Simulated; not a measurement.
An input (plane waves, PAW) for WC-type PbO that has something wrong with it:

```yaml
crystal:
  lattice:
    - [3.567872341393, 0.0, 0.0]
    - [-1.783936170696, 3.089868085106, 0.0]
    - [0.0, 0.0, 3.295113484]
  atoms:
    - { symbol: Pb, position: [-3.700743415525e-17, 0.0, 0.0] }
    - { symbol: O, position: [0.6666666666667, 0.3333333333333, 0.5] }
basis:
  ecutwfc: 420
  ecutrho_ratio: 4
kpoints:
  mp_grid: { grid: [12, 12, 10] }
hamiltonian:
  xc: pbe
  hubbard: { sites: [{ species: Pb, l: f, u_eff: 4.0 }] }
scf:
  occupations: { method: gaussian, width: 0.05 }
  max_iter: 50
output:
  forces: true
  stress: true
```

Launched as:
```sh
dft run input.yaml --threads 2 --pin off --max-ram 2662MiB --backend cpu --events-out ev --progress --plain --runs-dir out
```

Q: What is wrong with it?

A: A U on a shell that isn't there. Against the sound input: hamiltonian.hubbard: {"sites": [{"species": "Pb", "l": "f", "u_eff": 4.0}]} (the cap on iterations is only a precaution).

What the program printed:

```
Error: inconsistent input (hamiltonian.hubbard.sites[].l, hamiltonian.hubbard.sites[].shell): hamiltonian.hubbard: the Pb pseudopotential carries no l=3 pseudo-atomic shell — pick an l its table provides
```

The input was refused before any iteration. It ran for 0.08 s on 2 threads of Arm Neoverse V2, with other jobs on the host, peak memory 0.078 GiB. The run before the change (PBE, 420 eV, 12×12×10 mesh) gave:

| run | P (GPa) | gap on the mesh (eV) | cell moment (μB) | largest force component (eV/Å) |
| --- | --- | --- | --- | --- |
| sound | 0.0 | metal | – | 0.000 |

This is a trial structure; measured cells of the compound in the Crystallography Open Database are in space groups Pbcm, P4/nmm.

Of that run: A displaced or strained copy of the relaxed cell lay 3.2 meV/atom lower, so the structure isn't a true minimum at this level, unless the mesh, which matters in a metal, makes it so.
